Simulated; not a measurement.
## ThTeO, relaxation

input.yaml:

```yaml
crystal:
  lattice:
    - [4.142366, 0.0, 0.0]
    - [0.0, 4.142366, 0.0]
    - [0.0, 0.0, 7.744737]
  atoms:
    - { symbol: Te, position: [0.0, 0.5, 0.635] }
    - { symbol: Te, position: [0.5, 0.0, 0.365] }
    - { symbol: Th, position: [0.0, 0.5, 0.17] }
    - { symbol: Th, position: [0.5, 0.0, 0.83] }
    - { symbol: O, position: [0.0, 0.0, 0.0] }
    - { symbol: O, position: [0.5, 0.5, 0.0] }
  symmetry: { tolerance: 0.0003 }
kpoints:
  mp_grid: { grid: [6, 6, 4], shift: [0, 0, 0] }
magnetization:
  spin_polarized: false
scf:
  occupations: { method: cold, width: 0.2131 }
  lower_state_search: "off"
hamiltonian:
  pseudopotentials: { kind: paw }
  xc: r2scan
basis:
  ecutwfc: 500
  fft_grid_basis: typed
relax:
  max_steps: 40
  cell: { p_target: 0.0 }
  f_tol: 0.03
output:
  forces: true
  stress: true
  eigenvalues: true
  bader: true
  populations: true
  elf: true
  write_potential: true
  volumetric_format: npy
  dos:
    e_range: [-12, 8]
    de: 0.05
    projected: { site_lists: { O: [O], Te: [Te], Th: [Th] } }
  write_density: true
checkpoint:
  read: saved_state
```

The command:

```bash
dft run input.yaml --threads 2 --pin off --max-ram 3584MiB --backend cpu --events-out ev --progress --plain --runs-dir out
```

Origin of the cell: a known structure type with other elements, at an estimated volume, so it need not be a known compound.

The saved state is a converged single point of the same cell.

Excerpt of the output:

```
Th: projections on atomic orbitals take those of the free atom [Xe 4f14 5d10] 5f0 6s2 6p6 6d2 7s2, of charge +0.00 (hamiltonian.pseudopotentials.projection_atoms); the dataset's partial waves […]
Pseudopotentials: kind: paw
Pseudopotential: Te, paw, valence charge 16, recommended cutoff 500 eV (meta_gga), Te.paw
Pseudopotential: Th, paw, valence charge 12, recommended cutoff 500 eV (meta_gga), Th.paw
Pseudopotential: O, paw, valence charge 6, recommended cutoff 500 eV (meta_gga), O.paw
Functional definition: r2SCAN
  exchange = r2scan_x(k0 = k0, k1 = k1, a1 = a1)
  correlation = r2scan_c
Crystal: 6 atoms, lattice volume = 132.893 Å³
Basis set: ecut = 500 eV, 3341 PW (Γ), exchange–correlation on 128×128×240 points (64 copies of the dense FFT grid, shifted against one another)
Bands: 41, of which v1, the nominal top of the filled ones, is band 34 counted from 1 (33 counted from 0)
[… 13 lines left out …]
Initial density: read from a saved state, or passed on in memory by an earlier SCF of this step, an earlier step, the calling program or the single point that the run made first
Functional: x = r2scan, c = r2scan; τ floored in thin density (d = 2e-4 eV/Å³)
SCF iter   1: F=—  HF=-41628.013319 eV  Δρ=4.28e-3  dr2=2.49e-2  dr2_τ=1.90e-3
SCF iter   2: F=—  HF=-41628.004678 eV  S|Δr|=   8.25e-3  Δρ=1.64e-3  dr2=3.77e-3  dr2_τ=6.25e-4
SCF iter   3: F=—  HF=-41628.003784 eV  S|Δr|=   7.09e-4  Δρ=7.51e-4  dr2=8.96e-4  dr2_τ=8.20e-5
SCF iter   4: F=—  HF=-41628.002973 eV  S|Δr|=   9.57e-4  Δρ=1.60e-4  dr2=4.19e-5  dr2_τ=2.51e-6
SCF iter   5: F=—  HF=-41628.002748 eV  S|Δr|=   3.23e-4  Δρ=3.85e-5  dr2=2.06e-6  dr2_τ=1.98e-7
SCF iter   6: F=—  HF=-41628.002750 eV  S|Δr|=   2.49e-6  Δρ=1.24e-5  dr2=2.07e-7  dr2_τ=1.04e-8
SCF iter   7: F=-41628.002752 eV  HF=-41628.002752 eV  S|Δr|=   2.52e-6  Δρ=2.48e-6  dr2=7.84e-9  dr2_τ=6.06e-10
SCF iter   8: F=—  HF=-41628.032836 eV  Δρ=2.40e-5  dr2=9.02e-7  dr2_τ=2.34e-8
SCF iter   9: F=-41628.032836 eV  HF=-41628.032836 eV  S|Δr|=   2.12e-8  Δρ=5.84e-6  dr2=7.71e-8  dr2_τ=3.34e-9
relax step   1: F+E_penalty+E_count = -41628.032837 eV  Δ(F+E_penalty+E_count) = +0.000e0 eV  max|allowed force component| = 4.561e-1 eV/Å  Δτ_max = 0.0000 Å  P = -1.577 GPa  Ω = 132.893 Å³ […]
relax step   2: F+E_penalty+E_count = -41627.989344 eV  Δ(F+E_penalty+E_count) = +4.349e-2 eV  max|allowed force component| = 9.145e-1 eV/Å  Δτ_max = 0.0783 Å  P = +3.487 GPa  Ω = 130.007 Å³ […]
relax step   3: F+E_penalty+E_count = -41628.059749 eV  Δ(F+E_penalty+E_count) = -2.691e-2 eV  max|allowed force component| = 8.140e-2 eV/Å  Δτ_max = 0.0382 Å  P = -0.084 GPa  Ω = 132.225 Å³ […]
relax step   4: F+E_penalty+E_count = -41628.061017 eV  Δ(F+E_penalty+E_count) = -1.268e-3 eV  max|allowed force component| = 3.174e-2 eV/Å  Δτ_max = 0.0098 Å  P = +0.024 GPa  Ω = 132.513 Å³ […]
relax step   5: F+E_penalty+E_count = -41628.062265 eV  Δ(F+E_penalty+E_count) = -1.248e-3 eV  max|allowed force component| = 2.572e-2 eV/Å  Δτ_max = 0.0167 Å  P = +0.319 GPa  Ω = 132.792 Å³ […]
relax step   6: F+E_penalty+E_count = -41628.063701 eV  Δ(F+E_penalty+E_count) = -1.436e-3 eV  max|allowed force component| = 1.874e-2 eV/Å  Δτ_max = 0.0145 Å  P = +0.115 GPa  Ω = 133.775 Å³ […]
relax step   7: F+E_penalty+E_count = -41628.073893 eV  Δ(F+E_penalty+E_count) = -1.019e-2 eV  max|allowed force component| = 3.727e-2 eV/Å  Δτ_max = 0.0578 Å  P = +0.221 GPa  Ω = 136.986 Å³ […]
relax step   8: F+E_penalty+E_count = -41628.091315 eV  Δ(F+E_penalty+E_count) = -1.742e-2 eV  max|allowed force component| = 1.335e-1 eV/Å  Δτ_max = 0.0731 Å  P = +0.971 GPa  Ω = 140.490 Å³ […]
relax step   9: F+E_penalty+E_count = -41628.096456 eV  Δ(F+E_penalty+E_count) = -5.141e-3 eV  max|allowed force component| = 1.230e-1 eV/Å  Δτ_max = 0.1040 Å  P = +0.274 GPa  Ω = 146.609 Å³ […]
relax step  10: F+E_penalty+E_count = -41628.099835 eV  Δ(F+E_penalty+E_count) = -3.379e-3 eV  max|allowed force component| = 6.621e-2 eV/Å  Δτ_max = 0.0452 Å  P = -0.358 GPa  Ω = 145.235 Å³ […]
relax step  11: F+E_penalty+E_count = -41628.098820 eV  Δ(F+E_penalty+E_count) = +1.015e-3 eV  max|allowed force component| = 1.088e-1 eV/Å  Δτ_max = 0.0087 Å  P = +0.258 GPa  Ω = 145.068 Å³ […]
relax step  12: F+E_penalty+E_count = -41628.100528 eV  Δ(F+E_penalty+E_count) = -6.924e-4 eV  max|allowed force component| = 9.930e-3 eV/Å  Δτ_max = 0.0038 Å  P = +0.004 GPa  Ω = 145.052 Å³ […]
relax step  13: F+E_penalty+E_count = -41628.108313 eV  Δ(F+E_penalty+E_count) = -7.785e-3 eV  max|allowed force component| = 8.985e-3 eV/Å  Δτ_max = 0.0000 Å  P = +0.056 GPa  Ω = 145.052 Å³  stress off target by 1.68e-1 GPa […]
relax step  14: F+E_penalty+E_count = -41628.108751 eV  Δ(F+E_penalty+E_count) = -4.382e-4 eV  max|allowed force component| = 8.813e-3 eV/Å  Δτ_max = 0.0106 Å  P = +0.018 GPa  Ω = 145.782 Å³ […]
relax step  15: F+E_penalty+E_count = -41628.108696 eV  Δ(F+E_penalty+E_count) = +5.450e-5 eV  max|allowed force component| = 8.325e-3 eV/Å  Δτ_max = 0.0107 Å  P = -0.002 GPa  Ω = 146.454 Å³ […]
relax step  16: F+E_penalty+E_count = -41628.109112 eV  Δ(F+E_penalty+E_count) = -4.160e-4 eV  max|allowed force component| = 8.242e-3 eV/Å  Δτ_max = 0.0000 Å  P = -0.004 GPa  Ω = 146.454 Å³  stress off target by 9.60e-3 GPa […]
SCF 16 converged in 7 iterations: F = -41628.109111 eV  dr2 = 2.31e-11
basis re-selected at this cell: Δ(F+E_penalty+E_count) = -4.160e-4 eV, ΔP = -0.001 GPa vs the last step (what re-selecting the basis moved, of the pressure what is left beyond the Pulay corre […]
SCF converged after 7 iterations
Stability not checked: this state was not tested for a lower state beside it, because cold or Methfessel-Paxton smearing, or corrected tetrahedra, fill the levels in a way that the test cannot read (fill_not_monotonic; […]
Free energy (F): -41628.109111 eV
F+E_penalty+E_count: -41628.109112 eV  (lagrangian_ev)
Harris-Foulkes:  -41628.109111 eV  (|F-HF|=7.28e-12)
Internal energy: -41628.109111 eV  (E = F + TS)
E sigma→0 (E₀):  -41628.109111 eV
Entropy (-TS):   0.000000 eV (0.000 meV/atom)
Fermi energy:    11.726538 eV
Smearing:        width narrowed from 0.2131 eV (input) to 0.1570 eV after iteration 5, whose occupations did not sum to the number of electrons (Fermi level in a gap)
--- Per-component energies (eV) ---
  E_band       = -551.533621
  E_kinetic    = 1168.488782
  E_local      = -4326.231106  (includes V_loc(G=0)·N_el)
  E_nonlocal   = -212.418947
  E_hartree    = 2272.679202
  E_xc         = -1126.761266
  E_vxc        = -829.352658  (∫ρ·V_xc dr)
  E_paw        = -33843.800988  (= ΣΔE_a)
  E_vpaw       = -943.720631  (= ΣTr[D̂ρ^β])
  E_aug_tail   = 0.001954  (compensation charges beyond the density's cutoff)
  E_vtau       = 46.340640  (kinetic-family band-sum trace: ∫τ·v_τ [+ j·A + Jᵃ·Aᵃ] dr)
  E_ewald      = -5560.868170
  E_core_change = 0.801428  (= ΣΔE_core)
  E_smearing   = 0.000000  (= −TS)
  E_count      = -0.000001  (occupations off the electron count; not in F)
  Σ components = -41628.109111   (vs F -41628.109111, Δ=0.00e0)
--- Forces (eV/Å), atoms counted from 1 ---
  atom   1  Te    -0.000000     0.000000     0.001568
  atom   2  Te     0.000000     0.000000    -0.001568
  atom   3  Th    -0.000000     0.000000     0.008242
  atom   4  Th     0.000000     0.000000    -0.008242
  atom   5  O      0.000000     0.000000     0.000000
  atom   6  O     -0.000000     0.000000    -0.000000
  max |Σ_I F_I| component: 0.00e0 eV/Å
--- Stress (GPa, compression-positive) ---
       -0.009602       0.000000       0.000000
        0.000000      -0.009602       0.000000
        0.000000       0.000000       0.008454
  P = ⅓ Tr σ = -0.0036 GPa (-0.036 kbar)
--- Relaxed structure (14 steps of the walk, 12 accepted, 2 SCFs on fresh bases) ---
  F+E_penalty+E_count = -41628.109112 eV   max|allowed force component| = 8.242e-3 eV/Å   (the final SCF, on the basis selected at the relaxed cell)
  beside F it holds: electron-count term
  cell:  # Å, volume = 146.4538 Å³
    - [4.041828, 0.0, 0.0]
    - [0.0, 4.041828, 0.0]
    - [0.0, 0.0, 8.964893]
  atoms:
    - { symbol: Te, position: [0.0, 0.5, 0.672469] }
    - { symbol: Te, position: [0.5, 0.0, 0.327531] }
    - { symbol: Th, position: [0.0, 0.5, 0.146566] }
    - { symbol: Th, position: [0.5, 0.0, 0.853434] }
    - { symbol: O, position: [0.0, 0.0, 0.0] }
    - { symbol: O, position: [0.5, 0.5, 0.0] }
--- Löwdin populations: 6 sites ---
  site symbol       q [e]
     0     Te     16.2332
     1     Te     16.2332
     2     Th     11.1552
     3     Th     11.1552
     4      O      6.5321
     5      O      6.5321
  spilling = 0.002339 (of n_electrons = 68.000000)
--- Bader charges: 6 sites ---
  site symbol  charge [e]  shift [e]
     0     Te     -1.0666     0.0000
     1     Te     -1.0665     0.0000
     2     Th      2.4492     0.0003
     3     Th      2.4492     0.0003
     4      O     -1.3827     0.0003
     5      O     -1.3827     0.0003
  estimated error of the sums over rays = 5.1e-4 e
```

Before:

Space group P4/nmm (No. 129); the run's cell has a = 4.142 Å, b = 4.142 Å, c = 7.745 Å, α = 90.00°, β = 90.00°, γ = 90.00°. Shortest distances: O–Th 2.45 Å, O–O 2.93 Å, Te–Th 3.30 Å, O–Te 3.50 Å, Te–Te 3.60 Å.

After:

Space group P4/nmm (No. 129); the run's cell has a = 4.042 Å, b = 4.042 Å, c = 8.965 Å, α = 90.00°, β = 90.00°, γ = 90.00°. Shortest distances: O–Th 2.41 Å, O–O 2.86 Å, Te–Th 3.29 Å, O–Te 3.56 Å.

| Quantity | Value |
| --- | --- |
| Free energy lowered by | 12.7 meV/atom |
| Volume change | 10.20 % |
| Final pressure | 0.00 GPa |
| Relaxation steps listed | 16 |
| Gap on the mesh | 1.10 eV |

Caveats: no dispersion correction, so spacings can come out too large where layers or molecules are weakly bound; no spin-orbit coupling, though heavy elements are present; the relaxation held the start's symmetry, so the end may be a saddle point; wide smearing.

The run took 4.5 min on 2 threads of Arm Neoverse V2, on a shared host, peak memory 0.79 GiB, from a saved density.
